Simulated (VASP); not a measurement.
# GaAs in VASP: notebook, part 2 of 2

VASP 6.6.1. The steps go on from the part before.

**3. Work function, LDA**

Contents of INCAR:

```
ALGO = Normal
EDIFF = 1E-6
ENCUT = 520
ISIF = 2
ISMEAR = 0
LASPH = T
LCHARG = T
LELF = T
LREAL = F
LVACPOTAV = T
LVHAR = T
LWAVE = F
NELM = 60
PREC = Accurate
SIGMA = 0.02
```

Contents of KPOINTS:

```
k-points
0
Gamma
  8 6 1
```

Contents of POSCAR:

```
GaAs
1.0
    3.9972750000      0.0000000000      0.0000000000
    0.0000000000      5.6530000000      0.0000000000
    0.0000000000      0.0000000000     29.9890990000
Ga As
9 9
Direct
    0.0000000000      0.0609150000      0.2415840000
    0.5000000000      0.4830540000      0.2915810000
    0.0000000000      0.9880420000      0.3645660000
    0.5000000000      0.4851110000      0.4312580000
    0.0000000000      0.9865730000      0.5000000000
    0.5000000000      0.4851110000      0.5687420000
    0.0000000000      0.9880420000      0.6354340000
    0.5000000000      0.4830540000      0.7084190000
    0.0000000000      0.0609150000      0.7584160000
    0.5000000000      0.2743380000      0.2177580000
    0.0000000000      0.7388010000      0.2960350000
    0.5000000000      0.2431580000      0.3622300000
    0.0000000000      0.7384800000      0.4321410000
    0.5000000000      0.2396270000      0.5000000000
    0.0000000000      0.7384800000      0.5678590000
    0.5000000000      0.2431580000      0.6377700000
    0.0000000000      0.7388010000      0.7039650000
    0.5000000000      0.2743380000      0.7822420000
```

Potentials or basis: VASP PAW LDA potentials, release 64 (Ga_d, As).

Launch:

```console
cat potpaw_LDA.64/Ga_d/POTCAR potpaw_LDA.64/As/POTCAR > POTCAR
mpirun -np 1 vasp_std > vasp.out
```

OUTCAR:

```text
EDIFF = 1E-6
   ENCUT = 520
   ISIF = 2
   ISMEAR = 0
   LASPH = T
   LREAL = F
   NELM = 60
   PREC = Accurate

 ion  position               nearest neighbor table
   1  0.000  0.061  0.242-  10 2.44  10 2.44  11 2.45
   2  0.500  0.483  0.292-  11 2.47  11 2.47  10 2.51  12 2.52
   3  0.000  0.988  0.365-  12 2.47  12 2.47  13 2.47  11 2.49
   4  0.500  0.485  0.431-  13 2.46  13 2.46  12 2.48  14 2.49
   5  0.000  0.987  0.500-  14 2.46  14 2.46  15 2.47  13 2.47
   6  0.500  0.485  0.569-  15 2.46  15 2.46  16 2.48  14 2.49
[... 2161 lines left out ...]
  Total       -8.1273521     -8.2223926    -10.6731076      0.0000000      0.0000000      0.0000000
  in kB      -19.2155681    -19.4402732    -25.2345195      0.0000000      0.0000000      0.0000000
  external PRESSURE =     -21.2967869 kB  Pullay stress =       0.0000000 kB

 VOLUME and BASIS-vectors are now :
 -----------------------------------------------------------------------------
  energy-cutoff  :      520.00
  volume of cell :      677.65
      direct lattice vectors                 reciprocal lattice vectors
     3.997275000  0.000000000  0.000000000     0.250170429  0.000000000  0.000000000
     0.000000000  5.653000000  0.000000000     0.000000000  0.176897223  0.000000000
     0.000000000  0.000000000 29.989099000     0.000000000  0.000000000  0.033345450

 POSITION                                       TOTAL-FORCE (eV/Angst)
 -----------------------------------------------------------------------------------
      0.00000      0.34435      7.24489         0.000000      0.100773      0.110436
      1.99864      2.73070      8.74425         0.000000      0.006624      0.018633
      0.00000      5.58540     10.93301         0.000000      0.017152     -0.022444
      1.99864      2.74233     12.93304        -0.000000      0.024165     -0.002042
      0.00000      5.57710     14.99455         0.000000      0.013833      0.000000
      1.99864      2.74233     17.05606        -0.000000      0.024165      0.002042
[... 10 lines left out ...]
      0.00000      4.17644     21.11128        -0.000000      0.018084     -0.023840
      1.99864      1.55083     23.45873         0.000000     -0.143814     -0.503270
 -----------------------------------------------------------------------------------
    total drift:                                0.000000      0.001301     -0.000004

  FREE ENERGIE OF THE ION-ELECTRON SYSTEM (eV)
  ---------------------------------------------------
  free  energy   TOTEN  =       -84.2599530246 eV

  energy  without entropy=      -84.2599530246  energy(sigma->0) =      -84.25995302
```

OSZICAR:

```text
N       E                     dE             d eps       ncg     rms          rms(c)
DAV:   1     0.164072330289E+04    0.16407E+04   -0.69328E+04  4096   0.196E+03
DAV:   2     0.238436320341E+03   -0.14023E+04   -0.13492E+04  4232   0.540E+02
DAV:   3    -0.566578256996E+02   -0.29509E+03   -0.28206E+03  4784   0.189E+02
[... 16 lines left out ...]
DAV:  20    -0.842599332321E+02   -0.29109E-04   -0.10780E-06  2838   0.604E-03    0.621E-04
DAV:  21    -0.842599490505E+02   -0.15818E-04   -0.75121E-07  2822   0.787E-03    0.289E-04
DAV:  22    -0.842599513951E+02   -0.23446E-05   -0.17884E-07  2680   0.314E-03    0.213E-04
DAV:  23    -0.842599526899E+02   -0.12948E-05   -0.13155E-07  2566   0.322E-03    0.120E-04
DAV:  24    -0.842599530246E+02   -0.33467E-06   -0.68242E-08  2527   0.210E-03
   1 F= -.84259953E+02 E0= -.84259953E+02  d E =-.186826E-20
```

stdout:

```text
POSCAR found type information on POSCAR GaAs
 POSCAR found :  2 types and      18 ions
 scaLAPACK will be used
 -----------------------------------------------------------------------------
|                                                                             |
|                                                                             |
|     You have a (more or less) 'large supercell' and for larger cells it     |
|     might be more efficient to use real-space projection operators.         |
|     Therefore, try LREAL= Auto in the INCAR file.                           |
|     Mind: For very accurate calculation, you might also keep the            |
|     reciprocal projection scheme (i.e. LREAL=.FALSE.).                      |
|                                                                             |
 -----------------------------------------------------------------------------

 LDA part: xc-table for (Slater(with rela. corr.)+CA(PZ))
 , standard interpolation
 POSCAR, INCAR and KPOINTS ok, starting setup
 FFT: planning ... GRIDC
 FFT: planning ... GRID_SOFT
 FFT: planning ... GRID
 WAVECAR not read
 entering main loop
```

It took 62 min on 1 thread of Intel Xeon Platinum 8488C (Sapphire Rapids), shared host; peak memory 1 GiB.

What came out:

| Property | Result |
| --- | --- |
| Free energy | -84.2600 eV |
| Largest force | 0.523 eV/Å |
| Band gap on the k mesh | 0.58 eV, direct |

Forces on the atoms (eV/Å):
```
Ga   0.000  0.101  0.110
Ga   0.000  0.007  0.019
Ga   0.000  0.017 -0.022
Ga   0.000  0.024 -0.002
Ga   0.000  0.014  0.000
Ga   0.000  0.024  0.002
Ga   0.000  0.017  0.022
Ga   0.000  0.007 -0.019
Ga   0.000  0.101 -0.110
As   0.000 -0.144  0.503
As   0.000  0.018  0.024
As   0.000 -0.025  0.017
As   0.000 -0.001 -0.008
As   0.000 -0.008  0.000
As   0.000 -0.001  0.008
As   0.000 -0.025 -0.017
As   0.000  0.018 -0.024
As   0.000 -0.144 -0.503
```

Levels at points of the mesh, in eV from the valence-band top:
```
           k point  band 77  band 78  band 79  band 80  band 81  band 82  band 83  band 84  band 85  band 86
(0.00, 0.00, 0.00)    -0.49    -0.35    -0.31    -0.12     0.00     0.58     1.37     1.37     1.53     1.60
(0.50, 0.00, 0.00)    -1.88    -1.78    -1.57    -1.32    -1.17     0.73     0.77     1.52     1.72     1.76
(0.00, 0.50, 0.00)    -1.16    -1.05    -1.02    -1.02    -0.96     0.85     1.03     1.10     1.51     1.74
(0.50, 0.50, 0.00)    -1.51    -1.38    -1.32    -0.97    -0.97     0.61     1.21     1.22     2.28     2.32
```
